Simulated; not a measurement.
LiCl in the NiAs-type structure at its r2SCAN geometry, run at 4 levels of theory. Values at 0 K without nuclear motion; spin polarisation is off, and the phase may be a hypothetical one.

The LDA input:
```yaml
crystal:
  lattice:
    - [3.5749486122, 0.0, 0.0]
    - [-1.7874743061, 3.0959963154, 0.0]
    - [0.0, 0.0, 6.024082041]
  atoms:
    - { symbol: Li, position: [0.0, 0.0, 0.0] }
    - { symbol: Li, position: [0.0, 0.0, 0.5] }
    - { symbol: Cl, position: [0.3333333333, 0.6666666667, 0.25] }
    - { symbol: Cl, position: [0.6666666667, 0.3333333333, 0.75] }
kpoints:
  mp_grid: { grid: [12, 12, 4] }
  band_path:
    path:
      - [0.0, 0.0, 0.0]
      - [0.5, 0.0, 0.0]
      - [0.3333333333, 0.3333333333, 0.0]
      - [0.0, 0.0, 0.5]
      - [0.5, 0.0, 0.5]
      - [0.3333333333, 0.3333333333, 0.5]
      - [-0.067708, 0.0, 0.0]
    npoints: 1
hamiltonian:
  xc: lda
scf:
  occupations: { method: fixed }
  n_extra_bands: 5
output:
  forces: true
  stress: true
  eigenvalues: true
```

Main results, then, where recorded, the levels near the gap in eV from the Fermi energy (columns number the bands from 0), one row a point of the path (Γ, M, K, A, L, H, Γ–M (0.14)):
```
Crystal: 4 atoms, lattice volume = 66.675 Å³
Symmetry: 24 space group operations
Space group: P63/mmc (ITA 194)
```
```
Basis set: ecut = 420 eV, 1287 PW (Γ)
Bands: 15, of which v1, the nominal top of the filled ones, is band 10 counted from 1 (9 counted from 0)
k-points: 57 of 576
Free energy (F): -2498.841596 eV
Fermi energy:    1.643063 eV
--- Stress (GPa, compression-positive) ---
       -3.006454       0.000000       0.000000
        0.000000      -3.006454       0.000000
        0.000000       0.000000      -2.924629
  P = ⅓ Tr σ = -2.9792 GPa (-29.792 kbar)
```
```tsv
band_6	band_7	band_8	band_9	band_10	band_11	band_12
-0.218	-0.181	-0.006	-0.006	6.006	6.401	9.945
-1.989	-1.121	-0.787	-0.306	6.766	7.887	8.549
-2.011	-1.841	-1.381	-1.381	8.478	9.338	9.338
-0.110	-0.110	-0.110	-0.110	6.850	6.850	10.140
-0.961	-0.961	-0.746	-0.746	7.209	7.209	8.345
-2.108	-2.108	-0.523	-0.523	7.293	7.293	10.037
-0.284	-0.189	-0.129	0.000	6.145	6.607	9.762
```

The LDA gap is indirect, 6.006 eV (Γ–M (0.14 of the way from Γ) to Γ), below the direct gap of 6.012 eV at Γ. Least and direct gap differ so little that the kind isn't settled.

**Question.** Another run on the same cell gave
```
Basis set: ecut = 500 eV, 1689 PW (Γ)
Bands: 15, of which v1, the nominal top of the filled ones, is band 10 counted from 1 (9 counted from 0)
k-points: 57 of 576
Free energy (F): -2585.518316 eV
Fermi energy:    1.476484 eV
--- Stress (GPa, compression-positive) ---
       -0.007239       0.000000       0.000000
        0.000000      -0.007239       0.000000
        0.000000       0.000000       0.047069
  P = ⅓ Tr σ = 0.0109 GPa (0.109 kbar)
```
```tsv
band_6	band_7	band_8	band_9	band_10	band_11	band_12
-0.227	-0.183	0.000	0.000	7.250	7.569	11.062
-1.942	-1.100	-0.786	-0.317	7.929	8.844	9.538
-1.962	-1.788	-1.352	-1.352	9.466	10.447	10.447
-0.112	-0.112	-0.112	-0.112	8.073	8.073	11.234
-0.948	-0.948	-0.737	-0.737	8.290	8.290	9.348
-2.069	-2.069	-0.537	-0.537	8.402	8.402	11.112
-0.288	-0.191	-0.119	0.002	7.385	7.772	10.853
```
Which level of theory and mesh gave it?

**Answer.** It is r2SCAN, on 12×12×4; the blocks that differ from the first input, but for the band path:
```yaml
hamiltonian:
  xc: r2scan
```
r2SCAN gives an indirect gap of 7.249 eV, from Γ–M (0.14 of the way from Γ) to Γ; the least direct gap is 7.250 eV at Γ. Least and direct gap differ so little that the kind isn't settled. The mean stress is close to zero (0.01 GPa).

HSE06. Against the first input these blocks differ (the band path and keys that only write files left aside):
```yaml
kpoints:
  mp_grid: { grid: [6, 6, 4] }
hamiltonian:
  xc: hse06
```

```
Basis set: ecut = 420 eV, 1287 PW (Γ)
Bands: 15, of which v1, the nominal top of the filled ones, is band 10 counted from 1 (9 counted from 0)
k-points: 21 of 144
Exchange kernel: α = 0.2500, screened, ω = 0.2079 Å⁻¹, Wigner–Seitz truncation, v(0) = 1046.1985 eV·Å³, q-mesh 6×6×4
hybrid outer 1: dexx = +2.784e-3 eV, tail = 6.14e-6 eV
hybrid outer 2: dexx = +2.862e-8 eV, tail = 1.25e-8 eV, Δε = 1.44e-3 eV
Free energy (F): -2577.316606 eV
Fermi energy:    0.893515 eV
--- Stress (GPa, compression-positive) ---
        0.046697       0.000000       0.000000
        0.000000       0.046697       0.000000
        0.000000       0.000000       0.079041
  P = ⅓ Tr σ = 0.0575 GPa (0.575 kbar)
```
```tsv
band_6	band_7	band_8	band_9	band_10	band_11	band_12
-0.231	-0.183	0.000	0.000	7.752	8.141	11.797
-2.045	-1.164	-0.813	-0.327	8.524	9.553	10.251
-2.065	-1.901	-1.414	-1.414	10.176	11.157	11.157
-0.114	-0.114	-0.114	-0.114	8.617	8.617	11.984
-0.991	-0.991	-0.775	-0.775	8.927	8.927	10.068
-2.202	-2.202	-0.551	-0.551	9.052	9.052	11.832
-0.297	-0.191	-0.124	0.004	7.892	8.349	11.584
```

The HSE06 gap is indirect, 7.748 eV (Γ–M (0.14 of the way from Γ) to Γ), below the direct gap of 7.752 eV at Γ. Least and direct gap differ so little that the kind isn't settled. The mean stress, +0.1 GPa, is small, and the program warns that its thresholds are loose for a hybrid's stress.

**Question.** Another run on the same cell gave
```
Basis set: ecut = 420 eV, 1287 PW (Γ)
Bands: 15, of which v1, the nominal top of the filled ones, is band 10 counted from 1 (9 counted from 0)
k-points: 21 of 144
hybrid outer 1: dexx = +3.762e-3 eV, tail = 1.22e-5 eV
hybrid outer 2: dexx = +7.511e-8 eV, tail = 5.68e-9 eV, Δε = 2.16e-3 eV
Free energy (F): -2577.818168 eV
Fermi energy:    0.495069 eV
--- Stress (GPa, compression-positive) ---
       -0.048789       0.000000       0.000000
        0.000000      -0.048789       0.000000
        0.000000       0.000000      -0.007825
  P = ⅓ Tr σ = -0.0351 GPa (-0.351 kbar)
```
```tsv
band_6	band_7	band_8	band_9	band_10	band_11	band_12
-0.231	-0.183	0.000	0.000	8.472	8.873	12.560
-2.071	-1.176	-0.821	-0.327	9.260	10.296	11.008
-2.092	-1.923	-1.431	-1.431	10.934	11.916	11.916
-0.115	-0.115	-0.115	-0.115	9.351	9.351	12.748
-1.000	-1.000	-0.782	-0.782	9.669	9.669	10.816
-2.228	-2.228	-0.553	-0.553	9.793	9.793	12.599
-0.298	-0.191	-0.126	0.004	8.614	9.082	12.345
```
Which level of theory and mesh gave it?

**Answer.** It is PBE0, judged by the exchange loop and the size of the gap (a near hybrid could fit too), on 6×6×4; the blocks that differ from the first input, but for the band path:
```yaml
kpoints:
  mp_grid: { grid: [6, 6, 4] }
hamiltonian:
  xc: pbe0
```
With PBE0 the valence top lies at Γ–M (0.14 of the way from Γ) and the conduction bottom at Γ, 8.468 eV higher; the smallest vertical gap, at Γ, is 8.472 eV. Least and direct gap differ so little that the kind isn't settled. The mean stress, 0.0 GPa, is small, and the program warns that its thresholds are loose for a hybrid's stress.

The hybrids run on coarser meshes, which limits their stresses and small splittings of levels.

Totals of different functionals can't be compared.

The meshes of the hybrids are coarse, so their gaps aren't converged to the digits shown.

Wall time of the runs with 4 atoms in the input: LDA single point, 4.4 s; PBE band structure, 8.2 s; r2SCAN single point, 11 s; PBE relaxation, 28 s; r2SCAN relaxation, 29 s; PBE0 single point, 2.8 min; HSE06 single point, 3 min. They ran on 2 threads of Intel Xeon at 2.5 GHz (Skylake/Cascade Lake). Launch command: `dft run input.yaml --threads 2 --pin off --max-ram 2211MiB --backend cpu --events-out ev --progress --plain --runs-dir out`. The times give a sense of scale, and aren't a controlled comparison. The hosts were shared, so the times are rough. The program was a development build.
